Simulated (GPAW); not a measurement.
The system is CuO.

```
CELL_PARAMETERS angstrom
3.17550 0.00000 0.00000
0.00000 3.17550 0.00000
0.00000 0.00000 4.64953
ATOMIC_POSITIONS crystal
Cu 0.00000 0.00000 0.00000
Cu 0.50000 0.50000 0.00000
O 0.50000 0.00000 0.26700
O 0.00000 0.50000 0.73300
```

The cell was built by a generator and needn't be a form met in nature.

Base run:

```yaml
Program: GPAW 26.7.0
Functional: PBE
Potentials_or_basis: GPAW PAW data sets (gpaw-data 1.2.1)
Cutoff: 800 eV
Basis: pw
k_mesh: 8 × 8 × 6
Occupations: fermi-dirac, width 0.05 eV
Spin: no spin polarisation
```

Its results: band gap on the k mesh none (metal or under the smearing width); pressure 18.6 GPa; largest force 0.664 eV/Å.

Task: The run is repeated on the same cell with these changes: potentials or basis from GPAW PAW data sets (gpaw-data 1.2.1) to JTH PAW 2.0, PBE; valence electrons from 34 to 50. What comes out?

Result: Band gap on the k mesh none (metal or under the smearing width); pressure 16.6 GPa; largest force 0.862 eV/Å.

Caveats: the run has no spin polarisation; semilocal functionals often make such compounds metallic where correlation or magnetic order opens a gap, which also shifts bond lengths; with this Cu data set, volumes or pressures lay over 1.5 % or 2 GPa off other programs in two to four cells of ten (some runs); so large a pressure means that the cell lies far from this level's equilibrium, or that cutoff or potentials fall short (some runs); the program truncates these outside data sets (some runs).

Of two timed runs behind this (PBE single point; inputs of 4 atoms), the shorter took 1.8 min of wall time and the longer 1.9 min, on one thread of Arm Neoverse V1 or Arm Neoverse V2. The hosts were shared, so the times are rough.
